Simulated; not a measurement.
Theory: DFT PBE, scalar-relativistic, plane waves, PAW. All cells share a 420 eV cutoff and Γ-centred k meshes spaced at most about 0.3 Å⁻¹ (2π included). No spin polarisation.

Temperature and zero-point effects are left out.

Compare these two cells of MgZn3Se3S, each relaxed at this level.

A.

```yaml
crystal:
  lattice:
    - [4.04921, 0.00000, 0.00000]
    - [-2.02460, 3.50672, 0.00000]
    - [0.00000, 0.00000, 13.23592]
  atoms:
    - { symbol: Mg, position: [0.00000, 0.00000, 0.24052] }
    - { symbol: Zn, position: [0.00000, 0.00000, 0.75240] }
    - { symbol: Zn, position: [0.66667, 0.33333, 0.00427] }
    - { symbol: Zn, position: [0.66667, 0.33333, 0.50171] }
    - { symbol: Se, position: [0.66667, 0.33333, 0.68982] }
    - { symbol: Se, position: [0.00000, 0.00000, 0.94068] }
    - { symbol: Se, position: [0.00000, 0.00000, 0.43798] }
    - { symbol: S, position: [0.66667, 0.33333, 0.18262] }
```

B.

```yaml
crystal:
  lattice:
    - [8.08726, 0.00000, 0.00000]
    - [0.00000, 6.99112, 0.00000]
    - [0.00000, 0.00000, 6.64209]
  atoms:
    - { symbol: Mg, position: [0.50000, 0.16837, 0.51556] }
    - { symbol: Mg, position: [0.00000, 0.83163, 0.01556] }
    - { symbol: Zn, position: [0.75797, 0.66962, 0.49557] }
    - { symbol: Zn, position: [0.24203, 0.66962, 0.49557] }
    - { symbol: Zn, position: [0.00000, 0.15835, 0.49635] }
    - { symbol: Zn, position: [0.25797, 0.33038, 0.99557] }
    - { symbol: Zn, position: [0.74203, 0.33038, 0.99557] }
    - { symbol: Zn, position: [0.50000, 0.84165, 0.99635] }
    - { symbol: Se, position: [0.50000, 0.82583, 0.37040] }
    - { symbol: Se, position: [0.75681, 0.33583, 0.36949] }
    - { symbol: Se, position: [0.24319, 0.33583, 0.36949] }
    - { symbol: Se, position: [0.00000, 0.17416, 0.87040] }
    - { symbol: Se, position: [0.74319, 0.66417, 0.86949] }
    - { symbol: Se, position: [0.25681, 0.66417, 0.86949] }
    - { symbol: S, position: [0.00000, 0.83461, 0.38757] }
    - { symbol: S, position: [0.50000, 0.16539, 0.88757] }
```

Task: Which is lower in energy, and by how much?

Result: A is lower, by 20 meV/atom. A has space group P3m1 (No. 156), 23.5 Å³/atom and a gap of 1.50 eV on its mesh; B has space group Pmn2_1 (No. 31), 23.5 Å³/atom and a gap of 1.66 eV. In A, Mg has 3 S at 2.46 Å and 1 Se at 2.61 Å; around Zn on its first site lie 4 Se at 2.48–2.49 Å; Se on its first site has 4 Zn at 2.48–2.49 Å; around S lie 1 Zn at 2.36 Å and 3 Mg at 2.46 Å; 4 more sites not described. In B, Mg has 1 S at 2.47 Å and 3 Se at 2.57–2.58 Å; Zn on a site of symmetry 1 has 1 S at 2.38 Å and 3 Se at 2.48–2.50 Å; Se on a site of symmetry m has 3 Zn at 2.49–2.50 Å and 1 Mg at 2.58 Å; S is surrounded by 3 Zn at 2.38 Å and 1 Mg at 2.47 Å; 2 more sites not described. Both come from invented guesses.

Kohn–Sham gaps at this level usually fall short of measured ones. Cells relaxed within their symmetry can be saddle points.
